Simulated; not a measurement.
Level of theory: DFT PBE, scalar-relativistic, plane waves, PAW. All cells share a 420 eV cutoff and Γ-centred k meshes spaced at most about 0.3 Å⁻¹ (about 0.25 or finer for metals, 2π included). No spin polarisation.

These are static total energies at zero pressure.

Problem. Order these relaxed structures of Al3As by energy, lowest first, with the energy over the lowest of them.
A.

Space group P4/mmm (No. 123). a = 2.731 Å, b = 2.731 Å, c = 10.783 Å, α = 90.00°, β = 90.00°, γ = 90.00°
```csv
atom,site,symmetry,x,y,z
Al,2g,4mm,0.0000,0.0000,0.7532
Al,1b,4/mmm,0.0000,0.0000,0.5000
As,1a,4/mmm,0.0000,0.0000,0.0000
```

B.

Space group Pmmn:1 (No. 59). a = 4.767 Å, b = 5.887 Å, c = 5.020 Å, α = 90.00°, β = 90.00°, γ = 90.00°
```json
{"atom": "Al", "site": "4e", "symmetry": "m..", "x": "0.0000", "y": "0.2575", "z": "0.8552"}
{"atom": "Al", "site": "2b", "symmetry": "mm2", "x": "0.5000", "y": "0.0000", "z": "0.6701"}
{"atom": "As", "site": "2a", "symmetry": "mm2", "x": "0.0000", "y": "0.0000", "z": "0.3953"}
```

Solution. B (0 meV/atom), A (171 meV/atom). Counting Al atoms around As (those within 1.25 times the shortest such distance or 1.15 times the sum of covalent radii): B has As 12; A has As 2. Both come from invented guesses. The lowest form computed isn't among them: it has space group R-3c (No. 167), 19.0 Å³/atom and lies 34 meV/atom below the best shown. Even the lowest of the cells shown lies +0.09 eV/atom against the elements.

Cells relaxed within their symmetry can be saddle points. Some candidate types were left out of the draw beforehand, so a known form may be missing.
